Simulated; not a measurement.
The elements of this relaxed trial crystal are hidden behind letters.

```
lattice vectors (Å)
  -2.6515    2.6515    5.2982
   2.6515   -2.6515    5.2982
   2.6515    2.6515   -5.2982
fractional positions
X 0.8667 0.3931 0.0000
X 0.3931 0.8667 0.0000
X 0.1333 0.1333 0.5264
X 0.6069 0.6069 0.4736
Z 0.0000 0.0000 0.0000
Q 0.2500 0.7500 0.5000
Q 0.7500 0.2500 0.5000
Q 0.5000 0.5000 0.0000
```

The calculation used DFT PBE, scalar-relativistic, plane waves, PAW. Plane waves to 420 eV, an 8×8×8 mesh through Γ for the 8-atom cell and 0.02 eV Gaussian smearing; no spin polarisation.

- Space group: I-42m (No. 121)
- Conventional cell: a = 5.303 Å, c = 10.596 Å
- Volume per atom: 18.62 Å³
- Density: 4.46 g/cm³
- Formation energy: −0.663 eV/atom
- Gap on the 8×8×8 mesh of the 8-atom cell: 2.34 eV

Energies are uncorrected and count from the elements' standard states at the same level.

Q: X is an s-block element of period 2, Z is a p-block element of period 5 and Q is a p-block element of period 4. Which elements are they?

A: X = Be, Z = Te, Q = Se, so the formula is Be4TeSe3. Density times volume gives a mean mass of 4.46 × 18.62/1.6605 = 50.0 u per atom, and this set has 50.1 u. Around Be lie 3 Se at 2.25–2.27 Å and 1 Te at 2.41 Å; Te has 4 Be at 2.41 Å; Se on a site of symmetry -4 has 4 Be at 2.27 Å; 1 more site not described. Other sets within the hints have nearly the same mass, so mass alone doesn't settle it; this one was computed.

Spin–orbit coupling, which can matter for Te, is left out. Kohn–Sham gaps at this level usually fall short of measured ones. The missing spin–orbit coupling can work the other way here. A later test with randomly moved atoms came back to the same energy, though modes that don't fit the test's cell weren't probed.

Of two of the runs behind this (PBE cell relaxation; inputs of 8 atoms), the shorter took 12 s of wall time and the longer 75 s, on one thread of Intel Xeon Platinum 8488C (Sapphire Rapids). Launch command: `dft run input.yaml --threads 1 --pin off --max-ram 2560MiB --backend cpu --events-out ev --progress --plain --runs-dir out`. The hosts were shared with other jobs. The program was a development build.
